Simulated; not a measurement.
Density of states of HgI₂

```xyz
3
Lattice="0.0000 3.8716 3.8716 3.8716 0.0000 3.8716 3.8716 3.8716 0.0000" Properties=species:S:1:pos:R:3 pbc="T T T"
Hg    0.0000    0.0000    0.0000
I     1.9358    1.9358    1.9358
I     5.8074    5.8074    5.8074
```

The cell was built from the fluorite type and relaxed in the same program, and has space group Fm-3m; it needn't be a known or the stable phase.

No spin–orbit coupling, which matters for the heavy atoms here.

Theory: DFT, PBE, all-electron LAPW, scalar-relativistic.

The runs use a Γ-centred 11×11×11 k mesh, Fermi–Dirac smearing of 0.08 eV, basis error target 1 meV/atom, no spin polarisation.

States per eV and cell, averaged over 0.6 eV, from -5.8 to 3.6 eV, with energies (bin centres) from the Fermi level; empty bins are left out. The partial columns, the largest 3 alone, are projections on Löwdin-orthogonalised atomic shells (those that the program's projection atoms carry: the occupied ones and, for some elements, an empty d or f shell; other empty shells have no column), summed over atoms of an element. Weights on diffuse s and p shells depend on that basis and aren't pure angular character.

| E (eV) | total | I 5p | Hg 5d | Hg 6s |
| --- | --- | --- | --- | --- |
| -5.6 | 0.02 | 0.00 | 0.02 | 0.00 |
| -5.0 | 0.35 | 0.18 | 0.01 | 0.16 |
| -4.4 | 1.80 | 0.89 | 0.02 | 0.83 |
| -3.8 | 0.83 | 0.38 | 0.00 | 0.39 |
| -3.2 | 1.57 | 1.38 | 0.03 | 0.13 |
| -2.6 | 3.24 | 3.01 | 0.08 | 0.07 |
| -2.0 | 3.31 | 3.09 | 0.07 | 0.06 |
| -1.4 | 2.49 | 2.34 | 0.06 | 0.03 |
| -0.8 | 3.52 | 3.36 | 0.06 | 0.04 |
| -0.2 | 3.23 | 3.03 | 0.04 | 0.13 |
| 0.4 | 2.66 | 1.41 | 0.00 | 1.17 |
| 1.0 | 0.34 | 0.19 | 0.00 | 0.14 |
| 3.4 | 0.16 | 0.00 | 0.00 | 0.00 |

Where is the centre of the filled Hg 5d states between -14 eV and the top of the filled states?

-5.99 eV from the Fermi level.

Run time: the run behind this (3 atoms in its input) took 71 s of wall time on one thread of Arm Neoverse V1, with a peak memory of 0.53 GiB. Launch command: `dft run input.yaml --threads 1 --pin off --max-ram 3072MiB --backend cpu --events-out ev --progress --plain --runs-dir out`. The host was shared, so the time is rough. The program was a development build.
